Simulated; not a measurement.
Notes on Hf2Ru

```
Hf Ru
1.0
    -0.05307    3.14468   -0.00720
     3.22147   -0.05307    0.04711
     1.50146    1.55845   -5.45148
Hf Ru
2 1
Direct
  0.29948 0.37402 0.31918
  0.63306 0.67943 0.67878
  0.00737 0.04766 0.00463
```

The numbers come from plane-wave PAW DFT: r2SCAN, no spin polarisation, 500 eV, 6×6×4 (shifted by 0.5, 0.5, 0.5 steps) k points, fermi-dirac occupations (width 0.0524 eV). Nothing was relaxed.

Problem. Is the cell too large or too small?

Solution. The pressure is -0.4 GPa (compression positive), so with the atoms held at these fractions the cell is close to zero pressure; the forces are large, so a full relaxation may end otherwise. The principal stresses -9.4, 1.4, 6.8 GPa differ, so its shape would change too.

Problem. Is it stable against the elements?

Solution. -0.38 eV an atom against the elements' usual phases (free molecules for gases, crystals otherwise, with no correction for O₂ or N₂), so it is bound against them; other compounds may still compete. Relaxing would lower it.

Problem. What happens at the Fermi level?

Solution. It is a metal, with about 2.7 states/eV a cell as the mean within 0.25 eV of the Fermi level, mostly Hf d (63 %) and Ru d (20 %).

Problem. How is the charge shared?

Solution. Bader charges in e: Hf +0.73 to +0.77, Ru -1.49. In the mean Hf gives up most and Ru takes most.

Problem. Where is the largest force?

Solution. The largest is on Hf2: 2.11 eV/Å, components (0.69, 0.09, -2.00). It makes 65° with the line to a nearest neighbour, Ru3 at 2.75 Å.

Problem. What do density and ELF say about some of the short contacts?

Solution. Hf–Ru at 2.67 Å: least valence density 0.39 e/Å³ and ELF 0.23 there. Hf–Hf at 2.93 Å: least valence density 0.24 e/Å³ and ELF 0.19 there. Ru–Ru at 3.15 Å: least valence density 0.23 e/Å³ and ELF 0.41 there. Both are smooth PAW fields, read partly inside the augmentation spheres.

Origin: a cell with some sites substituted, so it need not be a known compound. Caveats: the k mesh is coarse if the cell is a metal; atoms or cell far from equilibrium.

The run behind this (3 atoms in its input) needed 25 s of wall time on 2 threads (processor not recorded). The program was a development build.
